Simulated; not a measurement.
Level of theory: DFT PBE, scalar-relativistic, plane waves, PAW. Settings: cutoff 420 eV, Γ-centred meshes spaced at most about 0.3 Å⁻¹, and about 0.25 Å⁻¹ or finer for metals (2π included), Gaussian smearing. No spin polarisation.

Each guess is relaxed in cell and atoms at zero pressure, on a coarse mesh first where it starts far from rest and then on a converged one. The steps can't lower the symmetry of the start, but it can rise. Energies are static (0 K, no zero-point motion).

Two unrelaxed guesses for Ge₂Sb:

A.

Space group P-3m1 (No. 164). a = 3.188 Å, b = 3.188 Å, c = 7.809 Å, α = 90.00°, β = 90.00°, γ = 120.00°
| atom | site | symmetry | x | y | z |
| --- | --- | --- | --- | --- | --- |
| Ge | 2d | 3m. | 0.3333 | 0.6667 | 0.6667 |
| Sb | 1a | -3m. | 0.0000 | 0.0000 | 0.0000 |

B.

Space group P-3m1 (No. 164). a = 3.776 Å, b = 3.776 Å, c = 6.180 Å, α = 90.00°, β = 90.00°, γ = 120.00°
```json
{"atom": "Ge", "site": "2d", "symmetry": "3m.", "x": "0.6667", "y": "0.3333", "z": "0.7621"}
{"atom": "Sb", "site": "1a", "symmetry": "-3m.", "x": "0.0000", "y": "0.0000", "z": "0.0000"}
```

Question: Which guess leads to the lower structure, and by how much?

Answer: B ends lower, by 158 meV/atom. A: P-3m1 at 22.9 Å³/atom → P-3m1 at 22.7 Å³/atom; B: P-3m1 at 25.4 Å³/atom → P-3m1 at 23.1 Å³/atom. Counting all near atoms (for each partner element, those within 1.25 times its shortest distance or 1.15 times the sum of covalent radii, where it is the nearest in units of that sum or under 1.3; the shortest distance is added where it is long for a bond), the end of A has Ge 12, Sb 12 from 3.2 Å and the end of B has Ge 6, Sb 6. End of A. Conventional cell: a = 3.287 Å, c = 7.276 Å. Ge is surrounded by 3 Ge at 2.79 Å, 3 Sb at 3.23 Å and 6 Ge at 3.29 Å; around Sb lie 6 Ge at 3.23 Å and 6 Sb at 3.29 Å. End of B. Conventional cell: a = 4.030 Å, c = 4.917 Å. Around Ge lie 3 Ge at 2.73 Å and 3 Sb at 2.91 Å; Sb has 6 Ge at 2.91 Å.

Ends held by symmetry can be saddle points. Even the lowest of the cells shown lies +0.18 eV/atom against the elements. Spin–orbit coupling, which can matter for Sb, is left out. Some types were kept out of the candidates beforehand, so the set may lack a known form.
